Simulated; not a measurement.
Input and steps of a relaxation of cell and atoms on a 6-atom cell of ZrTiO₄ built on the anatase structure (relaxed group I-4m2) (a plane-wave code, r2SCAN). The starting cell comes from a relaxation with PBE.

```yaml
crystal:
  lattice:
    - [-1.9585437295, 1.9585437295, 5.124378592]
    - [1.9585437295, -1.9585437295, 5.124378592]
    - [1.9585437295, 1.9585437295, -5.124378592]
  atoms:
    - { symbol: Ti, position: [0.0, 0.0, 0.0] }
    - { symbol: Zr, position: [0.75, 0.25, 0.5] }
    - { symbol: O, position: [0.9633314597, 0.4633314597, 0.5] }
    - { symbol: O, position: [0.1935770818, 0.1935770818, 0.0] }
    - { symbol: O, position: [0.5366685403, 0.0366685403, 0.5] }
    - { symbol: O, position: [0.8064229182, 0.8064229182, 0.0] }
kpoints:
  mp_grid: { grid: [8, 8, 8] }
hamiltonian:
  xc: r2scan
scf:
  occupations: { method: fermi_dirac, width: 0.02 }
relax:
  f_tol: 0.005
  cell: {}
```

The trajectory has 5 recorded frames, each with fractional positions and then forces in eV/Å along x, y and z. Some frames, the last among them, repeat a geometry solved again on a basis re-selected at its cell; pressure is positive in compression.

Step 1: energy 0.0 meV/atom from step 1, largest force component 0.117 eV/Å, pressure -3.60 GPa; a = 5.825 Å, b = 5.825 Å, c = 5.825 Å, α = 140.71°, β = 140.71°, γ = 56.78°
```
Ti 0.0000 0.0000 0.0000     0.000   0.000   0.000
Zr 0.7500 0.2500 0.5000     0.000   0.000   0.000
O  0.9633 0.4633 0.5000     0.000   0.000  -0.028
O  0.1936 0.1936 0.0000     0.000   0.000  -0.117
O  0.5367 0.0367 0.5000     0.000   0.000   0.028
O  0.8064 0.8064 0.0000     0.000   0.000   0.117
```

**Question.** How does the relaxation go on, and where does it end?

**Answer.**
Step 2: energy -2.8 meV/atom from step 1, largest force component 0.092 eV/Å, pressure -0.25 GPa; a = 5.786 Å, b = 5.786 Å, c = 5.786 Å, α = 140.64°, β = 140.64°, γ = 56.89°
```
Ti 0.0000 0.0000 0.0000     0.000   0.000   0.000
Zr 0.7500 0.2500 0.5000     0.000   0.000   0.000
O  0.9636 0.4636 0.5000     0.000   0.000   0.062
O  0.1939 0.1939 0.0000     0.000   0.000  -0.092
O  0.5364 0.0364 0.5000     0.000   0.000  -0.062
O  0.8061 0.8061 0.0000     0.000   0.000   0.092
```

Step 3: energy -2.9 meV/atom from step 1, largest force component 0.013 eV/Å, pressure +0.01 GPa; a = 5.784 Å, b = 5.784 Å, c = 5.784 Å, α = 140.64°, β = 140.64°, γ = 56.88°
```
Ti 0.0000 0.0000 0.0000     0.000   0.000   0.000
Zr 0.7500 0.2500 0.5000     0.000   0.000   0.000
O  0.9639 0.4639 0.5000     0.000   0.000   0.013
O  0.1935 0.1935 0.0000     0.000   0.000  -0.008
O  0.5361 0.0361 0.5000     0.000   0.000  -0.013
O  0.8065 0.8065 0.0000     0.000   0.000   0.008
```

Step 4: energy -2.9 meV/atom from step 1, largest force component 0.001 eV/Å, pressure 0.00 GPa; a = 5.784 Å, b = 5.784 Å, c = 5.784 Å, α = 140.64°, β = 140.64°, γ = 56.88°
```
Ti 0.0000 0.0000 0.0000     0.000   0.000   0.000
Zr 0.7500 0.2500 0.5000     0.000   0.000   0.000
O  0.9640 0.4640 0.5000     0.000   0.000   0.001
O  0.1935 0.1935 0.0000     0.000   0.000   0.001
O  0.5360 0.0360 0.5000     0.000   0.000  -0.001
O  0.8065 0.8065 0.0000     0.000   0.000  -0.001
```

Step 5: energy -2.8 meV/atom from step 1, largest force component 0.002 eV/Å, pressure +0.01 GPa; a = 5.784 Å, b = 5.784 Å, c = 5.784 Å, α = 140.64°, β = 140.64°, γ = 56.88°
```
Ti 0.0000 0.0000 0.0000     0.000   0.000   0.000
Zr 0.7500 0.2500 0.5000     0.000   0.000   0.000
O  0.9640 0.4640 0.5000     0.000   0.000   0.001
O  0.1935 0.1935 0.0000     0.000   0.000   0.002
O  0.5360 0.0360 0.5000     0.000   0.000  -0.001
O  0.8065 0.8065 0.0000     0.000   0.000  -0.002
```

The walk took 4 steps, besides SCFs solved again on a fresh basis, and changed the volume by -1.8 %. The last SCF, on a fresh basis, lies 2.8 meV an atom below the first. At the end: it is tetragonal, I-4m2 (No. 119); a = 3.895 Å, c = 10.171 Å in the conventional setting, 12.86 Å³ an atom. Ti has 6 O at 1.97–1.98 Å; Zr has 6 O at 2.03–2.18 Å; O has 2 Ti at 1.98 Å and 1 Zr at 2.18 Å; O has 1 Ti at 1.97 Å and 2 Zr at 2.03 Å.

Command: `dft run input.yaml --threads 4 --pin off --max-ram 6451MiB --backend cpu --events-out ev --progress --plain --runs-dir out`.

**Question.** What wall time did it need on 4 threads of Arm Neoverse V2, on a shared host, and how much host memory at the peak?

**Answer.** About 31 s, with a peak of 0.6 GiB.

No spin polarisation and no zero-point or thermal motion; the cell was built from a prototype and may be hypothetical.
